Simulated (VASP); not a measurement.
Set up this calculation in VASP 6.6.1, as the native input.

| Quantity | Value |
| --- | --- |
| Task | single point |
| Functional | PBE |
| Potentials or basis | VASP PAW PBE potentials, release 64 (Cd, Te) |
| Cutoff | 520 eV |
| k mesh | 3 × 3 × 3 |
| Occupations | fermi-dirac, width 0.1 eV |
| Spin | no spin polarisation |
| Dipole correction | no |
| Further INCAR settings | ALGO = Normal; EDIFF = 1e-06; NBANDS = 23 |

The structure of CdTe3 lies in POSCAR:

```
CdTe3
1.0
    6.1936972300     -0.0429572000     -0.0123276500
   -0.0429572000      6.0873698800     -0.0781222900
   -0.0123276500     -0.0781222900      6.1295253200
Cd Te
1 3
Direct
    0.9403000000      0.0057360000      0.9682970000
    0.4635290000      0.9906900000      0.5147890000
    0.0070290000      0.5278210000      0.5335050000
    0.5216330000      0.5091430000      0.9694100000
```

The cell was built by a generator and needn't be a form met in nature.

These files were run (other wordings do the same):

INCAR

```
ALGO     = Normal         # electronic algorithm
EDIFF    = 1E-6           # SCF threshold, eV
ENCUT    = 520            # plane-wave cutoff, eV
GGA      = PE             # functional
ISIF     = 2              # what is computed and relaxed
ISMEAR   = -1             # smearing method
LASPH    = True           # aspherical terms in the spheres
LCHARG   = False          # write CHGCAR
LREAL    = False          # projectors in reciprocal space
LWAVE    = False          # write WAVECAR
NBANDS   = 23             # bands
NELM     = 100            # most SCF steps
PREC     = Accurate       # precision mode
SIGMA    = 0.1            # smearing width, eV
```

KPOINTS

```
k-points
0
Gamma
  3 3 3
```

Potentials or basis: VASP PAW PBE potentials, release 64 (Cd, Te).

Launch:

```console
$ cat potpaw_PBE.64/Cd/POTCAR potpaw_PBE.64/Te/POTCAR > POTCAR
$ mpirun -np 1 vasp_std > vasp.out
```

It gave:

| Quantity | Value |
| --- | --- |
| Pressure | -4.9 GPa |
| Largest force | 0.617 eV/Å |
| Band gap on the k mesh | none (metal or under the smearing width) |

Run time: 59 s on 1 thread of AMD EPYC 7R43 64-Core Processor (Zen 3), on a shared host, peak memory 0.31 GiB.
